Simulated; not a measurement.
Theory: DFT PBE, scalar-relativistic, plane waves, PAW. All cells share a 420 eV cutoff and Γ-centred k meshes spaced at most about 0.3 Å⁻¹ (about 0.25 or finer for metals, 2π included). No spin polarisation.

These are static total energies at zero pressure.

Problem. Order these relaxed structures of MgH by energy, lowest first, with the energy over the lowest of them.
1.

```
Mg H
1.0
     3.35809    0.00000    0.00000
     0.00000    3.35809    0.00000
     0.00000    0.00000    4.51890
Mg H
2 2
Cartesian
  0.0000 1.6790 0.0000
  1.6790 0.0000 2.2594
  1.6790 1.6790 1.1297
  1.6790 1.6790 3.3892
```

2.

```
Mg H
1.0
     1.43218   -6.55801    0.00000
     1.43218    6.55801    0.00000
     0.00000    0.00000    2.85290
Mg H
2 2
Cartesian
  1.4322 -1.9199 2.1397
  1.4322 1.9199 0.7132
  1.4322 -5.3925 2.1397
  1.4322 5.3925 0.7132
```

3.

```
Mg H
1.0
     2.98687    0.00000    0.00000
     0.00000    2.98687    0.00000
     0.00000    0.00000    5.41024
Mg H
2 2
Cartesian
  0.0000 1.4934 4.0971
  1.4934 0.0000 1.3132
  0.0000 1.4934 2.0353
  1.4934 0.0000 3.3749
```

4.

```
Mg H
1.0
     2.98152    0.00000    0.00000
     0.00000    2.98152    0.00000
     0.00000    0.00000    3.17288
Mg H
1 1
Direct
  0.50000 0.50000 0.00000
  0.00000 0.00000 0.00000
```

Solution. 1 (0 meV/atom), 3 (91 meV/atom), 2 (177 meV/atom), 4 (249 meV/atom). Forms: cell 1 cooperite type, P4_2/mmc; cell 3 P4/nmm; cell 2 Cmcm; cell 4 P4/mmm. Counting H atoms around Mg (those within 1.25 times the shortest such distance or 1.15 times the sum of covalent radii): cell 1 has Mg 4; cell 3 has Mg 5; cell 2 has Mg 4; cell 4 has Mg 4. All come from invented guesses.

No dispersion correction is applied, so the spacing and binding between layers, chains or molecules are poorly described (Cmcm), and this can change margins and order among such cells. With hydrogen, zero-point motion can shift such differences by 10 meV/atom or more. Cells relaxed within their symmetry can be saddle points. Some structure types and database cells were kept out of the candidates from the start, so a known form may be missing.
